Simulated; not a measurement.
Stability checks on a candidate for MgZn₃Te₄

The structure comes from a generated guess, relaxed at this level; another structure or a mixture of phases may lie lower.

Computed with an electronic-structure code, DFT PBE, scalar-relativistic, plane waves, PAW. Settings of the last relaxation (8-atom cell): 420 eV, 6×6×6 k points, Gaussian smearing of 0.02 eV, no spin polarisation.

```
Mg Zn Te
1.0
     6.26457    0.00000    0.00000
     0.00000    6.26457    0.00000
     0.00000    0.00000    6.26457
Mg Zn Te
1 3 4
Direct
  0.00000 0.00000 0.00000
  0.00000 0.50000 0.50000
  0.50000 0.00000 0.50000
  0.50000 0.50000 0.00000
  0.25674 0.25674 0.74326
  0.25674 0.74326 0.25674
  0.74326 0.25674 0.25674
  0.74326 0.74326 0.74326
```

Formation energies are uncorrected and refer to the elements' standard structures at the same level.

Question: These tests were run: energy against the elements; random kick, then relaxation without symmetry; elastic tensor. What do they show?

Answer:

```csv
test,result
energy against the elements,−0.559 eV/atom
"random kick, then relaxation without symmetry",returns
elastic tensor,least eigenvalue 25 GPa
```

It fails none of these tests. Other phases of the system weren't compared here, so this isn't yet thermodynamic stability. Phonons away from Γ weren't computed.

These runs have no spin–orbit coupling, which can matter for Te. The reference form of Te is held partly by dispersion forces, which this level lacks. The kick test ran on a coarse mesh. The run for the elastic tensor used a 6×6×6 k mesh.

Wall time of the runs with 8 atoms in the input, where recorded: PBE single point, 5.2 s; PBE cell relaxation (2 runs), 35 to 56 s each; PBE elastic-constant run, 19 min. They ran on one thread of Intel Xeon 6975P-C (Granite Rapids). Launch command: `dft run input.yaml --threads 1 --pin off --max-ram 2560MiB --backend cpu --events-out ev --progress --plain --runs-dir out`. This isn't a like-for-like benchmark. The hosts were shared with other jobs. The program was a development build.
